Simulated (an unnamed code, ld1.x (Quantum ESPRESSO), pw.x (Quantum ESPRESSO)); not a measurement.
Nb: does the TM potential hold in the solid?

* Element: Nb
* Generator: ld1.x (Quantum ESPRESSO) 7.5
* Type: norm-conserving Troullier–Martins (Kleinman–Bylander form)
* Functional: LDA (PW92)
* Relativity: scalar-relativistic
* Frozen core: [Kr]
* Valence charge: 5
* Reference configuration: 4d4.5 5s0.5 5p0
* Partial waves: 5s (bound): rc 3.10 bohr; 5p (bound, empty): rc 6.40 bohr; 4d (bound): rc 2.75 bohr
* Local potential: all-electron potential smoothed inside 2.55 bohr (lloc = -2)
* Core correction: a·sin(br)/r model core, default radius (core density twice the valence density)

Atomic tests: cutoffs needed: 25 Ry and 30 Ry (the cutoffs (Ry, on a coarse ladder) from which the occupation-weighted sum of valence levels, in a spherical-Bessel basis at the reference potential, stays within 10 and 1 mRy of its value at 400 Ry); ghost test: no extra level below or beside the all-electron valence levels (s, p, d, f tested) (spherical-Bessel basis up to 400 Ry, 20 bohr box); configuration tests: 1 of 9 tests not solved or not reliable.

Crystal test: fcc Nb in pw.x 7.5, no spin, 14³ k-points, Fermi–Dirac smearing 0.01 Ry, cutoffs 50/200 Ry. The reference is all-electron LAPW (unnamed code) with the same functional, mesh and smearing; V0 and B0 come from Birch–Murnaghan fits to the pressures at five volumes. Errors are pseudo minus all-electron; Δ is the rms difference of the E(V) curves that follow from these fits, minima aligned, over ±6 % about the mean V0. Mesh and smearing are coarse, so the numbers serve the comparison and aren't converged zero-temperature values; the lattice is a test structure that the element need not adopt.

All-electron: a0 = 4.141 Å (V0 = 17.75 Å³/atom), B0 = 181.7 GPa.

Problem. How far does the potential miss the all-electron equation of state?

Solution. mean pressure error (GPa): +8.29. The pressure does not cross zero within the volumes sampled, so no fit is given. The largest radius (6.40 bohr) exceeds half the bond length (2.76 bohr), so the spheres overlap, which is one possible source of error among others. This is a poor potential for the solid. Atomic configuration tests: 1 of 9 tests not solved or not reliable. The logarithmic derivative shows an extra or strongly shifted pseudo pole above the reference energy (p near 1.63 Ry).

```tsv
V (Å³/atom)	P all-electron (GPa)	P pseudo (GPa)
16.812	10.89	19.32
17.255	5.41	13.86
17.697	0.54	8.90
18.139	-3.80	4.41
18.582	-7.66	0.35
```

Problem. At the middle volume, how do free energy and pressure move when the wave cutoff is lowered (ecutrho kept at four times it)?

Solution.

```tsv
cutoff (Ry)	shift of F (meV/atom)	shift of P (GPa)
22	+226.4	-12.59
30	+3.3	-0.18
40	+1.4	-0.02
```

The run at the middle volume (104 k-points, 8 iterations) took about 11 s on one core of a shared host (Neoverse-N1, 64 threads, 124 GiB, load 59).
